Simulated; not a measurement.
Theory: DFT PBE, scalar-relativistic, plane waves, PAW, and for the lanthanide a 4f-in-core norm-conserving potential. All cells share a 690 eV cutoff and Γ-centred k meshes spaced about 0.3 Å⁻¹ or finer (0.25 for metals, 2π included). No spin polarisation.

Relaxed structures of TmInO₂, with energies over the first row. Coordination counts O atoms around In and Tm (those within 1.25 times the shortest such distance or 1.15 times the sum of covalent radii; the shortest distance is added where it is long for a bond).

| # | form | sites | V (Å³/atom) | coordination | ΔE (meV/atom) |
| --- | --- | --- | --- | --- | --- |
| 1 | layered alpha-NaFeO2 type, R-3m | Tm 3a; In 3b; O 6c | 16.3 | Tm 6, In 6 from 2.9 Å | 0 |
| 2 | P-3m1 | Tm 1a; In 1b; O 2d | 16.5 | Tm 6, In 6 from 2.9 Å | 60 |
| 3 | I4mm | Tm 2a; In 2a; O 4b | 21.1 | Tm 4, In 4 | 75 |

A further structure, relaxed alike:

```yaml
crystal:
  lattice:
    - [3.39397, 0.00000, 0.00000]
    - [-1.69698, 2.93926, 0.00000]
    - [0.00000, 0.00000, 12.97070]
  atoms:
    - { symbol: Tm, position: [0.00000, 0.00000, 0.00000] }
    - { symbol: Tm, position: [0.00000, 0.00000, 0.50000] }
    - { symbol: In, position: [0.33333, 0.66667, 0.75000] }
    - { symbol: In, position: [0.66667, 0.33333, 0.25000] }
    - { symbol: O, position: [0.33333, 0.66667, 0.41447] }
    - { symbol: O, position: [0.33333, 0.66667, 0.08553] }
    - { symbol: O, position: [0.66667, 0.33333, 0.58553] }
    - { symbol: O, position: [0.66667, 0.33333, 0.91447] }
```

Question: Place it among the others.

Answer: It is the lowest, 7 meV/atom below row 1, with space group P6_3/mmc (No. 194) and 16.2 Å³/atom. Counting O atoms around In and Tm, this cell and row 1 both have Tm 6, In 6 from 2.9 Å. Tm has 6 O at 2.25 Å; In is surrounded by 6 O at 2.90 Å; around O lie 3 Tm at 2.25 Å and 3 In at 2.90 Å.

With atoms moved at random, row 1 (by 98 meV/atom) fell into a lower structure. Row 2, row 3 and the further cell had no clear such test and can be saddle points. Some types were kept out of the candidates beforehand, so the set may lack a known form.

The lanthanide is trivalent by construction, without f bands, f moments or other valences.

Run times: 4 of the runs behind this (PBE cell relaxation; inputs of 4 to 8 atoms) needed 87 s to 6 min of wall time each, on one thread of Arm Neoverse V1. Launch command: `dft run input.yaml --threads 1 --pin off --max-ram 2816MiB --backend cpu --events-out ev --progress --plain --runs-dir out`. The hosts were shared, and the program was a development build.
